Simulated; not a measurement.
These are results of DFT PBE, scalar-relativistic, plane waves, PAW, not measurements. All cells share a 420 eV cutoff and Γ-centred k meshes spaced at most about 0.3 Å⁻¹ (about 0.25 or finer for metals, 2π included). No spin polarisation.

All energies are static (0 K, no zero-point motion).

Task: Order these relaxed structures of Te4O by energy, lowest first, with the energy over the lowest of them.
A.

```
CELL_PARAMETERS angstrom
4.66634 0.00000 0.00000
0.00000 4.66634 0.00000
0.00000 0.00000 6.20140
ATOMIC_POSITIONS crystal
Te 0.50000 0.00000 0.50000
Te 0.00000 0.50000 0.50000
Te 0.50000 0.00000 0.00000
Te 0.00000 0.50000 0.00000
O 0.00000 0.00000 0.00000
```

B.

```
CELL_PARAMETERS angstrom
3.15535 -3.93400 0.00000
3.15535 3.93400 0.00000
-2.33938 0.00000 5.77462
ATOMIC_POSITIONS crystal
Te 0.76246 0.76246 0.14396
Te 0.23754 0.23754 0.85604
Te 0.71435 0.28564 0.50000
Te 0.28564 0.71435 0.50000
O 0.00000 0.00000 0.00000
```

C.

```
CELL_PARAMETERS angstrom
4.94893 0.00000 0.00000
0.00000 4.94893 0.00000
0.00000 0.00000 4.94893
ATOMIC_POSITIONS crystal
Te 0.00000 0.50000 0.50000
Te 0.50000 0.50000 0.00000
Te 0.50000 0.00000 0.50000
Te 0.00000 0.00000 0.00000
O 0.50000 0.50000 0.50000
```

D.

```
CELL_PARAMETERS angstrom
-3.17539 3.17539 3.17539
3.17539 -3.17539 3.17539
3.17539 3.17539 -3.17539
ATOMIC_POSITIONS crystal
Te 0.00000 0.00000 0.50000
Te 0.50000 0.00000 0.00000
Te 0.00000 0.50000 0.00000
Te 0.50000 0.50000 0.50000
O 0.00000 0.00000 0.00000
```

Result: A (0 meV/atom), B (124 meV/atom), D (175 meV/atom), C (293 meV/atom). Forms: A P4/mmm; B C2/m; D Im-3m; C Pm-3m. Counting Te atoms around O (those within 1.25 times the shortest such distance or 1.15 times the sum of covalent radii; the shortest distance is added where it is long for a bond): A has O 4; B has O 2; D has O 8 from 2.7 Å; C has O 6 from 2.5 Å. All come from invented guesses. The lowest form computed isn't among them: it has space group P4/mmm (No. 123), 28.5 Å³/atom and lies 93 meV/atom below the best shown.

Spin–orbit coupling, which can matter for Te, is left out. Cells relaxed within their symmetry can be saddle points. Some structure types and database cells were kept out of the candidates from the start, so a known form may be missing.
